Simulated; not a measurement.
LaSi (FeB-type structure)

Method: PBE, scalar-relativistic; no spin polarisation; PAW, 420 eV, 4×8×6 k-mesh, Gaussian smearing of 0.05 eV; PAW files: the program's generated set soft_2.

```
La Si
1.0
     8.45420    0.00000    0.00000
     0.00000    4.01069    0.00000
     0.00000    0.00000    6.05930
La Si
4 4
Cartesian
  6.9334 1.0027 0.6893
  2.7064 1.0027 2.3404
  1.5207 3.0080 5.3700
  5.7478 3.0080 3.7189
  -0.2812 1.0027 3.7362
  3.9459 1.0027 5.3528
  8.7354 3.0080 2.3231
  4.5083 3.0080 0.7065
```

The start was a prototype's sites filled with these elements; the Crystallography Open Database holds the compound in this structure.

The run above is the reference. The same cell was run again with other input settings; several of them aren't fit for production, so the rows show the settings' effect and aren't properties of the material.

| keys changed | outcome | ΔE (meV/atom) | P (GPa) | gap on the mesh (eV) | cell moment (μB) | largest force component (eV/Å) | SCF iterations | rough core-seconds | new warnings |
| --- | --- | --- | --- | --- | --- | --- | --- | --- | --- |
| none (reference) | converged | 0.0 | 0.0 | metal | – | 0.003 | – | – | – |
| scf.occupations.width: 0.05 → null; scf.occupations.method: "gaussian" → "tetrahedron"; hamiltonian.dispersion: "d3bj"; kpoints.mp_grid.grid: [4, 8, 6] → [2, 4, 3] | converged | – | -2.5 | metal | – | 0.124 | 6 | 9 | band table not solved further; tetrahedron derivatives may miss energy slope |
| kpoints.mp_grid.grid: [4, 8, 6] → [3, 6, 5]; accuracy: "low" | converged | -1.2 | -0.1 | metal | – | 0.050 | 6 | 13 | – |
| kpoints.mp_grid.grid: [4, 8, 6] → [2, 4, 3]; scf.lower_state_search: "standard" | converged | -4.7 | 0.1 | metal | – | 0.104 | 6 | 7 | – |
| scf.mixing.algorithm: "msr1"; scf.mixing.beta: 0.05; accuracy: "low" | converged | 0.0 | 0.0 | metal | – | 0.003 | 9 | 50 | – |
| scf.initial_density.chi_scale: 0.0 | converged | 0.0 | 0.0 | metal | – | 0.003 | 7 | 40 | – |

These changes also left energy (to 0.1 meV/atom), pressure, gap, moment and forces as in the reference: scf.initial_density.chi_scale: 0.1; scf.lower_state_search: "standard".

ΔE is the energy with the smearing extrapolated to zero. It is left out where the change alters the Hamiltonian or the spin treatment. The varied runs start from atomic densities (corrected by the program's trained start where that serves), with the default search for lower states unless a row changes it.

(1) What happens with these changes: scf.mixing.algorithm: "msr1"; scf.mixing.beta: 0.5; scf.mixing.ndim: 2; scf.eigensolver.kind: "davidson"; basis.ecutwfc: 420 → "250 eV"?

(2) What happens with these changes: basis.ecutwfc: 420 → "700 eV"?

Answers:

(1) outcome converged, ΔE (meV/atom) 141.4, P (GPa) 0.2, gap on the mesh (eV) metal, largest force component (eV/Å) 0.004, SCF iterations 7, rough core-seconds 22, new warnings cutoff below recommended.

(2) outcome converged, ΔE (meV/atom) -0.3, P (GPa) 0.0, gap on the mesh (eV) metal, largest force component (eV/Å) 0.003, SCF iterations 6, rough core-seconds 70.

Changing scf.initial_density.chi_scale only steers the path to self-consistency, so the energy stays within 0.5 meV/atom.

The pair part of a dispersion correction pulls inward (a three-body part mostly pushes out), and in metals and ionic crystals with large ions it often overbinds.

1 further run (cut off, refused for memory, with changed atoms or starts, or in doubt) is left out.

Of the reference: Spin–orbit coupling, which matters for such heavy elements, is left out.

Hardware for the timed runs behind this: 4 threads of Arm Neoverse V1. The hosts were shared, and the program was a development build.
